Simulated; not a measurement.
# A free layer of TaSeS

The task here is to estimate one member of a computed series from the others.

Method: DFT PBE+D3(BJ), scalar-relativistic, plane waves, PAW.

## The structure to begin with

The structure is trigonal, space group P3m1 (No. 156). Conventional cell: a = 3.375 Å, b = 3.375 Å, c = 32.000 Å, α = 90.00°, β = 90.00°, γ = 120.00°. Ta (site symmetry 3m) is surrounded by 3 S at 2.47 Å and 3 Se at 2.60 Å. S (site symmetry 3m) is surrounded by 3 Ta at 2.47 Å. Se (site symmetry 3m) is surrounded by 3 Ta at 2.60 Å.

Structure file:

```cif
data_structure
_symmetry_space_group_name_H-M 'P3m1'
_symmetry_Int_Tables_number 156
_cell_length_a 3.3748
_cell_length_b 3.3748
_cell_length_c 32.0000
_cell_angle_alpha 90.000
_cell_angle_beta 90.000
_cell_angle_gamma 120.000
_cell_volume 315.64
loop_
_atom_site_label
_atom_site_type_symbol
_atom_site_symmetry_multiplicity
_atom_site_Wyckoff_symbol
_atom_site_fract_x
_atom_site_fract_y
_atom_site_fract_z
_atom_site_occupancy
Ta1 Ta 1 a 0.00000 0.00000 0.50224 1
S1 S 1 b 0.33333 0.66667 0.54952 1
Se1 Se 1 b 0.33333 0.66667 0.44824 1
```

The sheet was relaxed beforehand at this level: -16307.1022 eV a cell, work function 5.70 eV (top face), 5.44 eV (bottom face).

The first run:

File input.yaml:

```yaml
crystal:
  lattice:
    - [3.4423450647, 0.0, 0.0]
    - [-1.7211725323, 2.9227041908, 0.0]
    - [0.0, 0.0, 32.0]
  atoms:
    - { symbol: Ta, position: [0.0, 0.0, 0.5022440477] }
    - { symbol: S, position: [0.3333333333, 0.6666666667, 0.5495197522] }
    - { symbol: Se, position: [0.3333333333, 0.6666666667, 0.4482362002] }
  periodic: [true, true, false]
basis:
  ecutwfc: 420
kpoints:
  mp_grid: { grid: [15, 15, 1] }
  band_path:
    path:
      - [0, 0, 0]
      - [0.5, 0, 0]
      - [0.333333333333, 0.333333333333, 0]
      - [0, 0, 0]
    npoints: 8
hamiltonian:
  xc: pbe
  dispersion: d3bj
scf:
  occupations: { method: gaussian, width: 0.1 }
output:
  forces: true
  stress: true
  eigenvalues: true
relax:
  adjacent_minimum: "off"
  f_tol: 0.01
  max_steps: 40
```

Among the steps run: +2 % Strain along x, y held; Strain along x, y held: -2 %; +5 % Strain along x, y held.

One of the session's tables, all rows but one given; the rest of the session is left out.

It belongs to the step «The sheet under strain along x, y held». 

```
strain (%)  energy (meV/cell)  thickness (Å)
        -2               14.5          3.263
         0                0.0          3.241
        +2                  ?              ?
        +5               76.9          3.189
```

**Question.** Estimate the row for strain (%) = +2.

Worked estimate for «energy (meV/cell)». A straight line through the neighbours (0, 0.0) and (5, 76.9) gives 0.0 + (76.9 − 0.0) × (2 − 0) / (5 − 0) = 30.8; a parabola fitted to 3 rows on both sides gives 11.4.

As computed: energy (meV/cell): 12.9; thickness (Å): 3.220. In «energy (meV/cell)» the line misses by +17.9 and the parabola by -1.5.

Limits of these values: The final runs have no spin polarisation, so no magnetic state was tried and one may lie lower. Warnings in the runs' records: stress scf threshold loose.

Wall times with 3 atoms in the input, where recorded: PBE+D3(BJ) single point (4 runs), 27 s each; PBE+D3(BJ) cell relaxation, 77 s; PBE+D3(BJ) relaxation (3 runs), 2.5 to 3.3 min each. They ran on one thread (processor not recorded). This isn't a like-for-like benchmark. The program was a development build.
